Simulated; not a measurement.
Free-standing sheet of LaTeI:

```
La Te I
1.0
     4.41330    0.00000    0.00000
    -2.20665    3.82203    0.00000
     0.00000    0.00000   32.00000
La Te I
1 1 1
Direct
  0.00000 0.00000 0.50438
  0.33333 0.66667 0.56007
  0.33333 0.66667 0.43555
```

All numbers below come from an electronic-structure code, DFT PBE+D3(BJ), scalar-relativistic, plane waves, PAW. Settings: cutoff 420 eV, Γ-centred mesh 9×9×1 on the computed 3-atom cell, Gaussian smearing of 0.02 eV; no spin polarisation. The sheet is isolated along c (Coulomb cut-off).

Without a field its gap is 1.96 eV.

**Question.** An external electric field is applied along +c with the atoms held. How do the gap, the energy and the largest force respond?

**Answer.** 
```
field (V/Å)      gap  ΔE (meV/cell)  largest force (eV/Å)
      -0.20  1.97 eV          -24.0                 0.075
      +0.10  1.95 eV            3.7                 0.039
      +0.20  1.94 eV            1.7                 0.076
      +0.35  1.92 eV          -11.6                 0.132
```

All gaps are read on the mesh alone; along a band path they come out up to 0.01 eV smaller.

Spin-orbit coupling is left out, which matters for the bands of heavy elements. Empty f levels come out too low without a Hubbard U and can form the conduction band's edge or flat bands above it. The sheet is a generated trial structure of the 1H type, which may not exist. An odd k mesh misses the midpoints of the zone's edges, so a slab's gap and band edges read on it can be off.

The energies follow ΔE = −p·F − ½·α·F² with |p| = 0.064 e·Å and α = 0.558 e·Å²/V a cell (8.0 Å³ as a polarisability volume), for clamped atoms.

Wall times with 3 atoms in the input: PBE+D3(BJ) single point (4 runs), 22 to 24 s each; PBE+D3(BJ) cell relaxation, 53 s. They ran on 2 threads of Arm Neoverse V1. Launch command: `dft run input.yaml --threads 2 --pin off --max-ram 5632MiB --backend cpu --events-out ev --progress --plain --runs-dir out`. This isn't a like-for-like benchmark. The hosts were shared, and the program was a development build.
